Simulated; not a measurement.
## EuN in the rocksalt structure

Computed with an electronic-structure code (plane waves, PAW, 420 eV cutoff): PBE+U (U_eff = 6 eV on Eu 4f), scalar-relativistic, collinear spin, Γ-centred 10×10×10 mesh, 0.05 eV Gaussian smearing; PAW files: the program's generated set soft_2.

```yaml
crystal:
  lattice:
    - [0.00000, 2.51577, 2.51577]
    - [2.51577, 0.00000, 2.51577]
    - [2.51577, 2.51577, 0.00000]
  atoms:
    - { symbol: Eu, position: [0.50000, 0.50000, 0.50000] }
    - { symbol: N, position: [0.00000, 0.00000, 0.00000] }
```

The start was a prototype's sites filled with these elements; the Crystallography Open Database holds the compound in this structure.

Magnetic state: ferromagnetic, site spin moments Eu 5.96; N -0.17 μB.

Cell and atoms are those of this level's equilibrium.

The cell has space group Fm-3m (read at 0.01 Å). In it the stress is 0.00, 0.00, 0.00, -0.62, -0.62, -0.62 GPa, so the shape isn't fully relaxed, and the largest force component 0.000 eV/Å. Each change below starts from this cell, without further relaxation. Stress is in GPa, positive in compression, in the order xx, yy, zz, yz, xz, xy; energies are counted from the cell above and are free energies with the smearing's entropy, which match forces and stress in a metal.

Task: What happens when atom 2 (N) is moved by 0.12 Å along x?

Result: The energy changes by 5.7 meV per cell, and the force on it along the shift is -0.145 eV/Å (−F/u = 1.21 eV/Å²). Stress: 1.47, -0.10, -0.10, -0.49, -0.64, -0.64. Spin moments: Eu 5.92; N -0.17 μB.
```
atom  Fx (eV/Å)      Fy      Fz
 Eu1      0.145   0.017   0.017
  N2     -0.145  -0.017  -0.017
```
In a harmonic crystal the energy would rise by −½F·u = ½ × 1.21 × 0.12² eV = 8.7 meV, so the response isn't harmonic at this size, the electronic state shifts or, in a metal, the mesh is too coarse for so small an energy.

Task: What stress follows from an engineering strain of -2 % in yz, atoms carried along?

Result: 0.19, -0.07, -0.07, 1.36, -0.61, -0.61 GPa; the energy changes by 1.4 meV per cell.
The change of the stress over the strain gives a clamped-atom stiffness of about 99 GPa for this component.
In a harmonic crystal the energy would rise by V(½Cε² − σ₀ε), with σ₀ the stress of the unstrained cell, = 1.5 meV, which matches.

Open d and f shells can converge to several self-consistent states; this is the one that the run reached. Scalar-relativistic only: spin–orbit splittings of the heavy atoms' levels are missing. The order of the orbitals lowers the symmetry, along an axis that is one of several equivalent ones. Site moments are of spin, integrated over atomic spheres. For an f⁶ shell, the formal count of Eu here, Hund's rules give L = S = 3 and J = 0, a non-magnetic ion. Spin-polarised DFT, with or without U, favours a large spin moment instead, a known failure, so moments and magnetic energies here aren't predictions.

Run times: 3 timed runs behind this (inputs of 2 atoms) needed 23 s to 2.8 min of wall time each, on 2 threads of Arm Neoverse V1. Launch command: `dft run input.yaml --threads 2 --pin off --max-ram 2662MiB --backend cpu --events-out ev --progress --plain --runs-dir out`. The hosts were shared, so the times are rough. The program was a development build.
